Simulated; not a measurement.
An ordered 6-atom cell of AlIn2N3 on the zincblende lattice (P3m1) at its r2SCAN geometry, run at 4 levels of theory. (Calculated; non-magnetic; the phase may be known or hypothetical.)

The PBE+SOC input:
```yaml
crystal:
  lattice:
    - [3.3788481174, 0.0, 0.0]
    - [-1.6894240587, 2.9261683052, 0.0]
    - [0.0, 0.0, 8.3837571545]
  atoms:
    - { symbol: Al, position: [0.0, 0.0, 0.0036336455] }
    - { symbol: In, position: [0.6666666667, 0.3333333333, 0.678610649] }
    - { symbol: In, position: [0.3333333333, 0.6666666667, 0.3238371062] }
    - { symbol: "N", position: [0.6666666667, 0.3333333333, 0.9394212928] }
    - { symbol: "N", position: [0.3333333333, 0.6666666667, 0.5792075495] }
    - { symbol: "N", position: [0.0, 0.0, 0.2252897571] }
kpoints:
  mp_grid: { grid: [12, 12, 4] }
  band_path:
    path:
      - [0.0, 0.0, 0.0]
      - [0.5, 0.0, 0.0]
      - [0.3333333333, 0.3333333333, 0.0]
      - [0.0, 0.0, 0.5]
      - [0.5, 0.0, 0.5]
      - [0.3333333333, 0.3333333333, 0.5]
    npoints: 1
hamiltonian:
  xc: pbe
scf:
  occupations: { method: fermi_dirac, width: 0.02 }
  n_extra_bands: 10
magnetization:
  noncollinear: true
  spin_orbit: true
output:
  forces: true
  stress: true
  eigenvalues: true
  write_density: true
  write_potential: true
  elf: true
  volumetric_format: npy
```

Main results, then, where recorded, the levels near the gap in eV from the Fermi energy (columns number the bands from 0), one row a point of the path (Γ, M, K, A, L, H):
```
Crystal: 6 atoms, lattice volume = 82.891 Å³
Symmetry: 6 space group operations + 6 with time reversal
Magnetic group: BNS 156.50 (UNI 1280)
```
```
Basis set: ecut = 420 eV, 1625 PW (Γ)
k-points: 69 of 576 (time reversal used)
SCF 1 converged in 10 iterations: F = -12890.601850 eV  dr2 = 1.38e-8
Free energy (F): -12890.601850 eV
Fermi energy:    9.368190 eV
--- Forces (eV/Å), atoms counted from 1 ---
  atom   1  Al      0.00000      0.00000    -0.14501
  atom   2  In      0.00000      0.00000      0.07791
  atom   3  In      0.00000      0.00000      0.03978
  atom   4  N       0.00000      0.00000      0.08392
  atom   5  N       0.00000      0.00000    -0.05213
  atom   6  N       0.00000      0.00000    -0.00450
--- Stress (GPa, compression-positive) ---
        3.937891       0.000000       0.000000
        0.000000       3.937891       0.000000
        0.000000       0.000000       3.992031
  P = ⅓ Tr σ = 3.9559 GPa (39.559 kbar)
```
```tsv
band_36	band_37	band_38	band_39	band_40	band_41	band_42	band_43	band_44	band_45	band_46	band_47	band_48	band_49
-0.662	-0.662	-0.645	-0.645	-0.195	-0.195	-0.187	-0.187	0.167	0.167	3.343	3.343	3.507	3.507
-2.429	-2.429	-2.205	-2.205	-1.589	-1.589	-1.335	-1.335	2.470	2.470	4.236	4.236	4.857	4.857
-3.796	-3.722	-2.083	-2.073	-2.036	-2.015	-1.607	-1.568	4.242	4.284	4.561	4.633	4.772	4.829
-0.604	-0.604	-0.579	-0.579	-0.271	-0.271	-0.260	-0.260	1.617	1.617	2.123	2.123	3.956	3.956
-2.550	-2.550	-2.019	-2.019	-1.330	-1.330	-1.037	-1.037	3.285	3.285	3.384	3.384	3.943	3.943
-3.267	-3.181	-2.554	-2.511	-2.481	-2.418	-2.163	-2.153	4.504	4.554	5.294	5.365	5.518	5.549
```

The PBE+SOC gap is direct at Γ: 0.35 eV.

Task: Another run on the same cell gave
```
Basis set: ecut = 500 eV, 2107 PW (Γ)
k-points: 69 of 576 (time reversal used)
SCF 1 converged in 7 iterations: F = -12921.395438 eV  dr2 = 9.86e-8
Free energy (F): -12921.395438 eV
Fermi energy:    8.964863 eV
--- Forces (eV/Å), atoms counted from 1 ---
  atom   1  Al      0.00000      0.00000      0.00306
  atom   2  In      0.00000      0.00000      0.00416
  atom   3  In      0.00000      0.00000      0.00242
  atom   4  N       0.00000      0.00000    -0.00324
  atom   5  N       0.00000      0.00000    -0.00244
  atom   6  N       0.00000      0.00000    -0.00372
--- Stress (GPa, compression-positive) ---
        0.004429       0.000000       0.000000
        0.000000       0.004429       0.000000
        0.000000       0.000000      -0.013916
  P = ⅓ Tr σ = -0.0017 GPa (-0.017 kbar)
```
```tsv
band_18	band_19	band_20	band_21	band_22	band_23	band_24
-0.493	-0.463	0.000	0.000	0.680	3.973	4.217
-2.268	-2.046	-1.449	-1.171	3.066	4.906	5.564
-3.641	-1.951	-1.887	-1.423	4.895	5.241	5.506
-0.409	-0.409	-0.075	-0.075	2.111	2.716	4.681
-2.456	-1.874	-1.162	-0.875	3.913	4.037	4.578
-3.105	-2.407	-2.298	-2.004	5.166	5.965	6.280
```
Which level of theory and mesh gave it?

Result: It is r2SCAN, on 12×12×4; the blocks that differ from the first input, but for the band path:
```yaml
hamiltonian:
  xc: r2scan
scf:
  occupations: { method: fixed }
  n_extra_bands: 5
```
(magnetization left out)
The r2SCAN gap is direct at Γ: 0.68 eV. The mean stress is close to zero (0.00 GPa).

Task: In the first input these blocks are replaced (the band path and keys that only write files left aside):
```yaml
kpoints:
  mp_grid: { grid: [6, 6, 2] }
hamiltonian:
  xc: hse06
scf:
  occupations: { method: fixed }
  n_extra_bands: 5
```
(magnetization left out)
What comes out?

Result:
```
Basis set: ecut = 420 eV, 1625 PW (Γ)
k-points: 14 of 72 (time reversal used)
SCF 1 stopped early in 6 iterations: F = -12886.755520 eV  dr2 = 1.48e-6
Exchange kernel: α = 0.2500, screened, ω = 0.2079 Å⁻¹, Wigner–Seitz truncation, v(0) = 1042.8075 eV·Å³, q-mesh 6×6×2
SCF 2 stopped early in 7 iterations: F = -12894.789879 eV  dr2 = 5.17e-6
hybrid outer 1: dexx = +1.945e-2 eV, tail = 3.21e-5 eV
SCF 3 converged in 5 iterations: F = -12894.789464 eV  dr2 = 1.66e-9
hybrid outer 2: dexx = +3.602e-7 eV, tail = 9.15e-9 eV, Δε = 3.39e-3 eV, ΔF = 7.52e-3 eV/Å
Free energy (F): -12894.789464 eV
Fermi energy:    8.433125 eV
--- Forces (eV/Å), atoms counted from 1 ---
  atom   1  Al      0.00000      0.00000      0.06923
  atom   2  In      0.00000      0.00000    -0.03374
  atom   3  In      0.00000      0.00000    -0.08898
  atom   4  N       0.00000      0.00000    -0.14261
  atom   5  N       0.00000      0.00000      0.05316
  atom   6  N       0.00000      0.00000      0.14292
--- Stress (GPa, compression-positive) ---
       -1.038983       0.000000       0.000000
        0.000000      -1.038983       0.000000
        0.000000       0.000000      -1.566106
  P = ⅓ Tr σ = -1.2147 GPa (-12.147 kbar)
```
```tsv
band_18	band_19	band_20	band_21	band_22	band_23	band_24
-0.527	-0.466	0.000	0.000	1.356	4.802	4.910
-2.384	-2.130	-1.536	-1.250	3.662	5.712	6.314
-3.894	-2.082	-1.970	-1.488	5.548	5.965	6.234
-0.433	-0.433	-0.083	-0.083	2.810	3.421	5.405
-2.593	-1.992	-1.207	-0.933	4.543	4.778	5.268
-3.323	-2.563	-2.406	-2.087	5.841	6.709	7.110
```
HSE06 gives a direct gap of 1.36 eV at Γ. With the atoms held, the mean pressure is -1.2 GPa (compression positive). (The program warns that its thresholds are loose for a hybrid's stress.)

Task: Another run on the same cell gave
```
Basis set: ecut = 420 eV, 1625 PW (Γ)
k-points: 14 of 72 (time reversal used)
SCF 1 stopped early in 6 iterations: F = -12886.755844 eV  dr2 = 1.48e-6
SCF 2 stopped early in 7 iterations: F = -12893.758579 eV  dr2 = 6.42e-6
hybrid outer 1: dexx = +2.770e-2 eV, tail = 4.22e-5 eV
SCF 3 converged in 6 iterations: F = -12893.758271 eV  dr2 = 5.23e-10
hybrid outer 2: dexx = +6.997e-7 eV, tail = 1.08e-8 eV, Δε = 3.14e-3 eV, ΔF = 3.91e-3 eV/Å
Free energy (F): -12893.758271 eV
Fermi energy:    8.068911 eV
--- Forces (eV/Å), atoms counted from 1 ---
  atom   1  Al      0.00000      0.00000      0.07893
  atom   2  In      0.00000      0.00000    -0.03754
  atom   3  In      0.00000      0.00000    -0.08953
  atom   4  N       0.00000      0.00000    -0.15137
  atom   5  N       0.00000      0.00000      0.05645
  atom   6  N       0.00000      0.00000      0.14301
--- Stress (GPa, compression-positive) ---
       -1.149819       0.000000       0.000000
        0.000000      -1.149819       0.000000
        0.000000       0.000000      -1.713266
  P = ⅓ Tr σ = -1.3376 GPa (-13.376 kbar)
```
```tsv
band_18	band_19	band_20	band_21	band_22	band_23	band_24
-0.542	-0.468	0.000	0.000	2.015	5.526	5.633
-2.413	-2.159	-1.559	-1.271	4.367	6.444	7.043
-3.945	-2.110	-1.993	-1.508	6.271	6.685	6.959
-0.444	-0.444	-0.090	-0.090	3.507	4.121	6.128
-2.621	-2.019	-1.224	-0.950	5.261	5.496	5.984
-3.368	-2.596	-2.435	-2.117	6.569	7.440	7.850
```
Which level of theory and mesh gave it?

Result: It is PBE0, judged by the exchange loop and the size of the gap (a near hybrid could fit too), on 6×6×2; the blocks that differ from the first input, but for the band path:
```yaml
kpoints:
  mp_grid: { grid: [6, 6, 2] }
hamiltonian:
  xc: pbe0
scf:
  occupations: { method: fixed }
  n_extra_bands: 5
```
(magnetization left out)
PBE0 gives a direct gap of 2.02 eV at Γ. With the atoms held, the mean pressure is -1.3 GPa (compression positive). (The program warns that its thresholds are loose for a hybrid's stress.)

Small level splittings and stresses of the hybrids carry the error of their coarser meshes.

Totals of different functionals, or with and without spin-orbit coupling, can't be compared.

Only the levels marked +SOC include spin-orbit coupling.

The meshes of the hybrids are coarse, so their gaps aren't converged to the digits shown.

Run times: 7 timed runs behind this (inputs of 6 atoms) needed 6 to 50 s of wall time each (median 37 s), on 4 threads of Arm Neoverse V1. Of these: PBE band structure, 6 s; r2SCAN single point, 12 s; PBE relaxation, 37 s; r2SCAN relaxation, 42 s; PBE0 single point, 48 s; HSE06 single point, 50 s. Launch command: `dft run input.yaml --threads 4 --pin off --max-ram 6451MiB --backend cpu --events-out ev --progress --plain --runs-dir out`. Each time covers all that its run computed. The hosts were shared with other jobs. The program was a development build.
